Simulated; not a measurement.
This run works on a generated trial structure, not on a known crystal.

Input and command of a plane-wave DFT calculation:

```yaml
crystal:
  lattice:
    - [4.40956741, 0.0, 0.0]
    - [0.0, 4.40956741, 0.0]
    - [0.0, 0.0, 4.43625963]
  atoms:
    - { symbol: Zr, position: [0.5, 0.5, 0.5] }
    - { symbol: Tl, position: [0.0, 0.0, 0.0] }
    - { symbol: Hg, position: [0.5, 0.5, 0.0] }
    - { symbol: O, position: [0.5, 0.0, 0.5] }
    - { symbol: O, position: [0.0, 0.5, 0.5] }
basis:
  ecutwfc: 420
kpoints:
  mp_grid: { grid: [4, 4, 4] }
hamiltonian:
  xc: pbe
scf:
  occupations: { method: gaussian, width: 0.1 }
  lower_state_search: "off"
output:
  forces: true
  stress: true
  eigenvalues: true
relax:
  adjacent_minimum: "off"
  f_tol: 0.04
  max_steps: 70
  cell: { stress_tol: 0.4 }
```

```bash
dft run input.yaml --threads 1 --pin off --max-ram 2048MiB --backend cpu --events-out ev --progress --plain --runs-dir out
```

Processor: Arm Neoverse V1, 1 thread, on a host shared with other jobs.

How long does it run, and how much memory does it take?

About 69 s, peak memory 0.42 GiB. It solves 35 bands at 18 k points (after reduction by symmetry) with about 1989 plane waves (on the last cell), in 91 SCF iterations over 14 ionic steps.
